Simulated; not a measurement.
## GdBr₃ (ReO3-type structure)

Computed with an electronic-structure code (plane waves, PAW, 420 eV cutoff): PBE, scalar-relativistic, collinear spin, 6×6×6 k-mesh, Gaussian smearing of 0.05 eV; PAW files: the program's generated set soft_2.

```yaml
crystal:
  lattice:
    - [5.65309, 0.00000, 0.00000]
    - [0.00000, 5.65309, 0.00000]
    - [0.00000, 0.00000, 5.65309]
  atoms:
    - { symbol: Gd, position: [0.00000, 0.00000, 0.00000] }
    - { symbol: Br, position: [0.50000, 0.00000, 0.00000] }
    - { symbol: Br, position: [0.00000, 0.00000, 0.50000] }
    - { symbol: Br, position: [0.00000, 0.50000, 0.00000] }
```

The start was a prototype's sites filled with these elements. The Crystallography Open Database lists the compound in space group C2/m, so this is a trial structure. The ideal cubic cell shuts out tilts of the octahedra, which such structures often take.

Magnetic state: ferromagnetic, site spin moments Gd 6.89 μB.

The run above is the reference. The same cell was run again with other input settings; several of them aren't fit for production, so the rows show the settings' effect and aren't properties of the material.

```tsv
keys changed	outcome	ΔE (meV/atom)	P (GPa)	gap on the mesh (eV)	cell moment (μB)	largest force component (eV/Å)	SCF iterations	rough core-seconds	new warnings
none (reference)	converged	0.0	0.0	1.69	7.00	0.000	–	–	–
kpoints.mp_grid.grid: [6, 6, 6] → [5, 5, 5]; basis.ecutrho_ratio: 4 → 6; scf.initial_density.chi_scale: 0.3	converged	0.1	0.0	1.76	7.00	0.000	14	9	–
kpoints.mp_grid.grid: [6, 6, 6] → [5, 5, 5]; scf.occupations.width: 0.05 → 0.3	converged	0.1	0.0	1.76	7.00	0.000	11	6	–
kpoints.mp_grid.grid: [6, 6, 6] → [4, 4, 4]	converged	0.9	0.0	1.69	7.00	0.000	12	7	–
scf.mixing.preconditioner: "ldos"; kpoints.mp_grid.shift: [0.5, 0.5, 0.5]; scf.mixing.algorithm: "msr1"; scf.mixing.beta: 0.1	converged	0.0	0.0	1.74	7.00	0.000	12	7	–
scf.convergence.dr2_threshold: 1e-06; scf.initial_density.chi_scale: 0.3; hamiltonian.xc: "pbe" → "pbesol"	converged	–	-1.3	1.67	7.00	0.000	14	16	force scf threshold loose; stress scf threshold loose
hamiltonian.hubbard: {"sites": [{"species": "Gd", "l": "f", "u_eff": 8.0}], "double_counting": "fll"}; scf.occupations.method: "gaussian" → "fermi_dirac"; scf.occupations.width: 0.05 → 0.001	converged	–	0.2	2.90	7.00	0.000	11	17	–
basis.xc_grid: 1; basis.ecutwfc: 420 → "200 eV"	converged	3610.6	1.3	0.20	7.00	0.000	12	7	cutoff below recommended; model core unresolved on the dense grid
basis.xc_grid: 4; scf.mixing.algorithm: "msr1"; scf.mixing.beta: 0.7; scf.mixing.ndim: 4	converged	0.0	0.0	1.69	7.00	0.000	12	14	–
```

ΔE is the energy with the smearing extrapolated to zero. It is left out where the change alters the Hamiltonian or the spin treatment. The varied runs start from atomic densities (corrected by the program's trained start where that serves), with the default search for lower states unless a row changes it, while the reference went on from a saved state, so a magnet may end in another state whatever the setting.

(1) What happens with these changes: crystal.symmetry: {"detect": false}; hamiltonian.dispersion: "d3bjatm"; scf.mixing.preconditioner: "none"?

Answer:

(1) outcome converged, P (GPa) -0.6, gap on the mesh (eV) 1.69, cell moment (μB) 7.00, largest force component (eV/Å) 0.000, SCF iterations 11, rough core-seconds 110.

The pair part of a dispersion correction pulls inward (a three-body part mostly pushes out), and in metals and ionic crystals with large ions it often overbinds.

Of the reference: Semilocal functionals without a U place occupied f levels too high and empty ones too low, so gaps that touch them come out too small. Spin–orbit coupling, which matters for such heavy elements, is left out. The program warned that the potential is rough where the density is thin (voids or gaps), so long spacings are poorly fixed. Site moments are of spin, integrated over atomic spheres. The moments were started parallel, and the real magnetic order may be another.

Hardware used for the timed runs behind this: 2 threads of Arm Neoverse V2. The hosts were shared, and the program was a development build.
